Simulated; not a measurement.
ZrSnO4 on the sites of tetragonal HfO2 (relaxed group P2_1/m) (it has left that coordination) was put through the program (plane waves). Cell and atoms come from a relaxation with r2SCAN.

The cell given to it:
```xyz
12
Lattice="5.4206 0.0000 -0.5452 0.0000 3.4802 0.0000 -0.7490 0.0000 7.5011" Properties=species:S:1:pos:R:3 pbc="T T T"
Zr    1.3577    0.8700    0.5284
Zr    3.3140    2.6101    6.4275
O     1.7047    0.8700    6.2519
O     2.9670    2.6101    0.7040
O     0.3333    2.6101    0.8355
O     4.3384    0.8700    6.1204
Sn    1.0083    0.8700    4.2855
Sn    3.6633    2.6101    2.6704
O     2.0482    0.8700    2.5384
O     2.6235    2.6101    4.4174
O    -0.0128    2.6101    4.6030
O     4.6844    0.8700    2.3528
```

What the program printed (shortened):
```
scf.n_extra_bands = 14 over 100 filled bands (N_el = 100.0): the run solves 114 bands
Functional definition: PBE
Crystal: 12 atoms, lattice volume = 140.085 Å³
Basis set: ecut = 420 eV, 2719 PW (Γ)
Symmetry: 4 space group operations + 4 with time reversal
Magnetic group: BNS 11.51 (UNI 58)
k-points: 70 of 192
preconditioner: auto → Resta (q_TF=auto, 2.579 Å⁻¹)  ε∞=4.8  [insulator: Δε(μ)=2.267 eV  ℏωp=30.7 eV]
NSCF: frozen V_eff on 9 k-points
Free energy (F): -24970.914462 eV
Fermi energy:    10.069873 eV
--- Per-component energies (eV) ---
  E_band       = -261.977378
  E_kinetic    = 2458.601262
  E_local      = -5224.995401
  E_nonlocal   = 477.791628
  E_hartree    = 2272.649220
  E_xc         = -1679.221568
  E_vxc        = -1329.468851
  E_paw        = -15471.915205
  E_vpaw       = -1189.225914
  E_ewald      = -7803.844161
--- Forces (eV/Å), atoms counted from 1 ---
  atom   1  Zr    -0.01188      0.00000    -0.04547
  atom   2  Zr      0.01188      0.00000      0.04547
  atom   3  O       0.07035      0.00000      0.20311
  atom   4  O     -0.07035      0.00000    -0.20311
  atom   5  O     -0.03523      0.00000      0.06791
  atom   6  O       0.03523      0.00000    -0.06791
  atom   7  Sn      0.04973      0.00000    -0.01031
  atom   8  Sn    -0.04973      0.00000      0.01031
  atom   9  O       0.01169      0.00000    -0.23186
  atom  10  O     -0.01169      0.00000      0.23186
  atom  11  O     -0.17986      0.00000      0.22281
  atom  12  O       0.17986      0.00000    -0.22281
--- Stress (GPa, compression-positive) ---
        5.715211       0.000000       0.041177
        0.000000       5.944462       0.000000
        0.041177       0.000000       5.952093
  P = ⅓ Tr σ = 5.8706 GPa (58.706 kbar)
--- Band table (eV; the first three rows and the last of 70) ---
  k-point 0: bands = […, 9.6040, 9.6040, 9.7655, 9.7655, 9.9793, 9.9793, 10.0117, 10.0117, 12.8798, 12.8798, 14.0586, 14.0586, 14.6338, 14.6338, …]
  k-point 1: bands = […, 9.6155, 9.6155, 9.6825, 9.6825, 9.8145, 9.8145, 10.0119, 10.0119, 13.0848, 13.0848, 14.2213, 14.2213, 14.7098, 14.7098, …]
  k-point 2: bands = […, 9.3523, 9.3523, 9.6193, 9.6193, 9.7901, 9.7901, 9.9889, 9.9889, 13.2987, 13.2987, 14.5103, 14.5103, 14.7925, 14.7925, …]
  k-point 69: bands = […, 9.4095, 9.4095, 9.4095, 9.4095, 9.8894, 9.8894, 9.8894, 9.8894, 14.8593, 14.8593, 14.8593, 14.8593, 15.3076, 15.3076, …]
```

**Question.** Which of these blocks stood in the input: relax, gw, phonons, dielectric, magnetization (spin_orbit)?

**Answer.** magnetization (spin_orbit). A single point prints forces and stress when the output block asks for them.

**Question.** Which k mesh was typed?

**Answer.** 6×8×4, Γ-centred. Other answers can fit too; this one was computed.

**Question.** How were the bands filled?

**Answer.** Fixed occupations.

Wall time 24 s on 1 × NVIDIA H100 80GB HBM3 with 2 threads of AMD EPYC 7R13 Processor (Zen 3), with other jobs on the host, load about 1.4 per core; peak host memory 1.4 GiB.

(Calculated; non-magnetic; the phase may be known or hypothetical.)
